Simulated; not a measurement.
input.yaml

```yaml
crystal:
  lattice:
    - [0.0, 1.8758395496, 1.8758395496]
    - [1.8758395496, 0.0, 1.8758395496]
    - [1.8758395496, 1.8758395496, 0.0]
  atoms:
    - { symbol: Os, position: [0.0, 0.0, 0.0] }
hamiltonian:
  xc: pbe
  pseudopotentials:
    kind: paw
    paw:
      Os: "pseudopotentials/Os.paw"
basis:
  ecutwfc: 420
  fft_grid_basis: typed
kpoints:
  mp_grid: { grid: [16, 16, 16], shift: [0, 0, 0] }
magnetization:
  spin_polarized: false
scf:
  occupations: { method: fermi_dirac, width: 0.1 }
  lower_state_search: "off"
output:
  stress: true
```

Terminal output

```
Engine: dft, x86_64-unknown-linux-gnu
Pseudopotentials: kind: paw
Pseudopotential: Os, paw, valence charge 16, recommended cutoff 420 eV (normal) 
Functional definition: PBE
  parameter kappa = 0.804
  parameter beta = 0.06672455060314922
  exchange = pbe_x(kappa = kappa, mu = beta*pi^2/3)
  correlation = pbe_c(beta = beta)
Crystal: 1 atoms, lattice volume = 13.201 Å³
Basis set: ecut = 420 eV, 259 PW (Γ)
Bands: 12, of which v1, the nominal top of the filled ones, is band 8 counted from 1 (7 counted from 0)
Symmetry: 48 space group operations
Space group: Fm-3m (ITA 225), of the structure as read, at distance tolerance 2.4e-5 Å
k-points: 145 of 4096
Non-local potential: Os, projectors of the file, l = 0: 3, l = 1: 2, l = 2: 2, l = 3: 1
PAW form: soft (Blöchl's): semilocal exchange-correlation on the pseudo side does not see the compensation charge
PAW one-centre angular grid: Os, 590 points (default); XC on 64 Gauss nodes
Initial density: superposition of atomic densities (neutral atoms: chi_scale 0, normalization atom), corrected by the library's trained network
Initial wavefunctions: pseudopotential atomic-orbital guess
Functional: x = pbe(κ = 0.804, μ = 0.2195149727645171), c = pbe(β = 0.06672455060314922)
SCF iter   1: F=—  HF=-11384.291882 eV  |F-HF|=—  |Δ(HF+E_count)|=         —  Δρ=4.32e-3  dr2=5.25e-4  ethr=1.77e-3  ⟨swp⟩=5.0  Hψ=8781  notcnv=0
SCF iter   2: F=—  HF=-11384.291714 eV  |F-HF|=—  |Δ(HF+E_count)|=   1.67e-4  Δρ=2.11e-3  dr2=8.07e-5  ethr=3.28e-6  ⟨swp⟩=2.2  Hψ=3432  notcnv=0
SCF iter   3: F=—  HF=-11384.291918 eV  |F-HF|=—  |Δ(HF+E_count)|=   2.04e-4  Δρ=7.05e-4  dr2=1.19e-5  ethr=5.04e-7  ⟨swp⟩=2.2  Hψ=2435  notcnv=0
SCF iter   4: F=—  HF=-11384.291943 eV  |F-HF|=—  |Δ(HF+E_count)|=   2.43e-5  Δρ=4.81e-5  dr2=2.11e-7  ethr=7.42e-8  ⟨swp⟩=2.1  Hψ=2402  notcnv=0
iter 5 did not close the SCF: its close was put off for the readings that it lacked (scf_convergence_deferred on its scf_iter line)
SCF iter   5: F=-11384.291942 eV  HF=-11384.291942 eV  |F-HF|=3.06e-10  |Δ(HF+E_count)|=   4.68e-8  Δρ=9.13e-6  dr2=2.77e-9  ethr=1.32e-9  ⟨swp⟩=2.2  Hψ=2445  notcnv=0
SCF iter   6: F=-11384.291942 eV  HF=-11384.291942 eV  |F-HF|=6.18e-11  |Δ(HF+E_count)|=  6.28e-10  Δρ=8.09e-7  dr2=7.42e-11  ethr=1.73e-11  ⟨swp⟩=1.8  Hψ=5345  notcnv=0
SCF 1 converged in 6 iterations: F = -11384.291942 eV  dr2 = 7.42e-11
SCF converged after 6 iterations
Free energy (F): -11384.291942 eV
Harris-Foulkes:  -11384.291942 eV  (|F-HF|=6.18e-11)
Internal energy: -11384.268255 eV  (E = F + TS)
E sigma→0 (E₀):  -11384.280099 eV
Entropy (-TS):   -0.023687 eV (-23.687 meV/atom)
Fermi energy:    27.802037 eV
--- Per-component energies (eV) ---
  E_band       = -37.857607
  E_kinetic    = 565.708931
  E_local      = -725.496448  (includes V_loc(G=0)·N_el)
  E_nonlocal   = -1.136643
  E_hartree    = 309.607827
  E_xc         = -268.115378
  E_vxc        = -285.965669  (∫ρ·V_xc dr)
  E_paw        = -9012.349137  (= ΣΔE_a)
  E_vpaw       = -210.183676  (= ΣTr[D̂ρ^β])
  E_aug_tail   = -0.000054  (compensation charges beyond the density's cutoff)
  E_ewald      = -2252.487352
  E_smearing   = -0.023687  (= −TS)
  E_closure    = 0.000000  (closes the sum)
  Σ components = -11384.291942   (vs F -11384.291942, Δ=0.00e0)
--- Stress (GPa, compression-positive) ---
       39.259037      -0.000000      -0.000000
        0.000000      39.259037       0.000000
        0.000000      -0.000000      39.259037
  P = ⅓ Tr σ = 39.2590 GPa (392.590 kbar)
```

Launched by

```sh
dft run input.yaml --threads 1 --pin off --max-ram 3584MiB --backend cpu --events-out ev --progress --plain --runs-dir out
```

On 1 thread of Intel(R) Xeon(R) Platinum 8259CL CPU @ 2.50GHz (Skylake/Cascade Lake) (shared host) this took about 2.2 s of wall time and 2 s of CPU time.
